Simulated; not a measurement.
All numbers below come from DFT PBE, scalar-relativistic, plane waves, PAW. All cells share a 420 eV cutoff and Γ-centred k meshes spaced at most about 0.3 Å⁻¹ (about 0.25 or finer for metals, 2π included). No spin polarisation.

All energies are static (0 K, no zero-point motion).

Question: Which of these relaxed structures of HfC3 is the lowest in energy?
1.

```cif
data_structure
_symmetry_space_group_name_H-M 'Pm-3m'
_symmetry_Int_Tables_number 221
_cell_length_a 3.3744
_cell_length_b 3.3744
_cell_length_c 3.3744
_cell_angle_alpha 90.000
_cell_angle_beta 90.000
_cell_angle_gamma 90.000
_cell_volume 38.42
loop_
_atom_site_label
_atom_site_type_symbol
_atom_site_symmetry_multiplicity
_atom_site_Wyckoff_symbol
_atom_site_fract_x
_atom_site_fract_y
_atom_site_fract_z
_atom_site_occupancy
Hf1 Hf 1 a 0.00000 0.00000 0.00000 1
C1 C 3 c 0.00000 0.50000 0.50000 1
```

2.

```cif
data_structure
_symmetry_space_group_name_H-M 'P6_3/mmc'
_symmetry_Int_Tables_number 194
_cell_length_a 4.4494
_cell_length_b 4.4494
_cell_length_c 5.1767
_cell_angle_alpha 90.000
_cell_angle_beta 90.000
_cell_angle_gamma 120.000
_cell_volume 88.75
loop_
_atom_site_label
_atom_site_type_symbol
_atom_site_symmetry_multiplicity
_atom_site_Wyckoff_symbol
_atom_site_fract_x
_atom_site_fract_y
_atom_site_fract_z
_atom_site_occupancy
Hf1 Hf 2 c 0.33333 0.66667 0.25000 1
C1 C 6 h 0.89158 0.78316 0.25000 1
```

Answer: 2. The other, cell 1, lies 0.99 eV/atom higher. Forms: cell 2 P6_3/mmc; cell 1 Cu3Au (L1_2) type, Pm-3m. Counting C atoms around Hf (those within 1.25 times the shortest such distance or 1.15 times the sum of covalent radii): cell 2 has Hf 6; cell 1 has Hf 12. Cell 2 holds C–C units of three or more atoms (shortest 1.45 Å); in cell 1 the shortest C–C distance is 2.39 Å. Both come from invented guesses. Even the lowest of the cells shown lies +0.80 eV/atom against the elements.

Spin–orbit coupling, which can matter for Hf, is left out. Cells relaxed within their symmetry can be saddle points. Some structure types and database cells were kept out of the candidates from the start, so a known form may be missing.
